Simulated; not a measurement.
**Ni: two electronic states of one cell**

An SCF can end in more than one state. Here Ni, derived from a known structure by exchanging atoms, is run from each state found earlier: which lies lowest, and what else changes?

Program: an electronic-structure code. Level of theory: DFT, r2SCAN, plane waves, PAW. These are calculated values, not measurements.

### Step 1. The cell

Cell: a = 2.525 Å, b = 2.485 Å, c = 4.127 Å, α = 88.18°, β = 87.25°, γ = 61.90°. Nearest neighbours (Å): Ni1: 12 Ni at 2.41 to 2.62; Ni2: 12 Ni at 2.41 to 2.62.

The coordinates stand in the input below.

The states: A, Ni1 down, Ni2 down (collinear spin); B, Ni1 up, Ni2 down (collinear spin). Each run reads its own saved solution as saved_state.

### Step 2. State A: the run

File input.yaml:

```yaml
crystal:
  lattice:
    - [1.308007, 2.158884, 0.0607]
    - [-1.268717, 2.1362, 0.040029]
    - [0.033713, 0.094848, 4.126205]
  atoms:
    - { symbol: Ni, position: [0.344174, 0.344307, 0.249459], spin: 2.0 }
    - { symbol: Ni, position: [0.651378, 0.664775, 0.750164], spin: -2.0 }
kpoints:
  mp_grid: { grid: [8, 8, 5], shift: [0.5, 0.0, 0.5] }
magnetization:
  spin_polarized: true
scf:
  occupations: { method: fermi_dirac }
  lower_state_search: "off"
  max_iter: 200
hamiltonian:
  pseudopotentials: { kind: paw }
  xc: r2scan
basis:
  ecutwfc: 500
  fft_grid_basis: typed
output:
  forces: true
  stress: true
  eigenvalues: true
  bader: true
  populations: true
  elf: true
  write_potential: true
  volumetric_format: npy
  dos:
    e_range: [-12, 8]
    de: 0.05
    projected: { site_lists: { Ni: [Ni] } }
checkpoint:
  read: saved_state
```

### Step 4. Run from state B

input.yaml is that of step 2.

(Steps that only read results are left out.)

Q: Predict the outcome of this session. Wanted: for each run, free energy; largest site moment; size of the net moment; gap; pressure; largest force.

As calculated:

```
state  free energy (meV/atom)  largest site moment (μB)  size of the net moment (μB/cell)  gap (eV)  pressure (GPa)  largest force (eV/Å)  SCF cycles
    A                     0.0                      0.87                              1.59     metal           -13.4                  0.23          11
    B                    83.3                      0.53                              0.00     metal           -13.8                  0.25          18
```

**Reading.** State A lies lowest, 83.3 meV per atom under state B. Every run converged, so convergence alone does not show that a state is the lowest.

Keep in mind: the k mesh is coarse for a cell without a gap.

Timing: of two timed runs behind this (inputs of 2 atoms), the shorter needed 3 min of wall time and the longer 4.1 min, on one thread (processor not recorded). The program was a development build.
